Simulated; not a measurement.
# LaFeO3 with scf.n_extra_bands, kpoints.mp_grid.grid changed

Level of theory: PBEsol+U (Fe 5.3 eV), collinear spin, scalar-relativistic; plane waves to 420 eV (PAW set soft_2), k-mesh 8×8×8. These are the settings of the reference run.

Cell:

```
CELL_PARAMETERS angstrom
3.91828 0.00000 0.00000
0.00000 3.91828 0.00000
0.00000 0.00000 3.91828
ATOMIC_POSITIONS crystal
La 0.00000 0.00000 0.00000
Fe 0.50000 0.50000 0.50000
O 0.00000 0.50000 0.50000
O 0.50000 0.50000 0.00000
O 0.50000 0.00000 0.50000
```

The reference run of this cell is solved again as a single point with these keys changed:

| key | reference run | changed run |
| --- | --- | --- |
| scf.n_extra_bands | not typed | 16 |
| kpoints.mp_grid.grid | [8, 8, 8] | [5, 5, 5] |

Task: How far do the results move?

Result: 

| quantity | reference run | changed run |
| --- | --- | --- |
| energy, changed less reference (meV an atom) | 0 | 0.2 |
| pressure (GPa) | 0.0 | 0.0 |
| largest force (eV/Å) | 0.00 | 0.00 |
| gap on the mesh (eV) | 0.35 | 0.70 |
| moment of the cell (μB) | 5.00 | 5.00 |

The energy moves by 0.2 meV an atom (0.00 eV for the cell); most telling is the gap on the mesh, from 0.35 to 0.70. It took 12 iterations. A gap taken on a mesh is an upper bound, since the band edges can lie between its points.

Caveats: the reference run: open f or d shells may hold a state above the lowest; a single point, atoms not relaxed again; semilocal functionals make gaps too small and can close them.

Run times: of two timed runs behind this (inputs of 5 atoms), the shorter took 0.91 s of wall time and the longer 6.1 s, on 8 threads of Intel Xeon 6975P-C (Granite Rapids). Among them: PBEsol+U cell relaxation, 6.1 s. Launch command: `dft run input.yaml --threads 8 --pin off --max-ram 14336MiB --backend cpu --events-out ev --progress --plain --runs-dir out`. The hosts were shared, so the times are rough. The program was a development build.
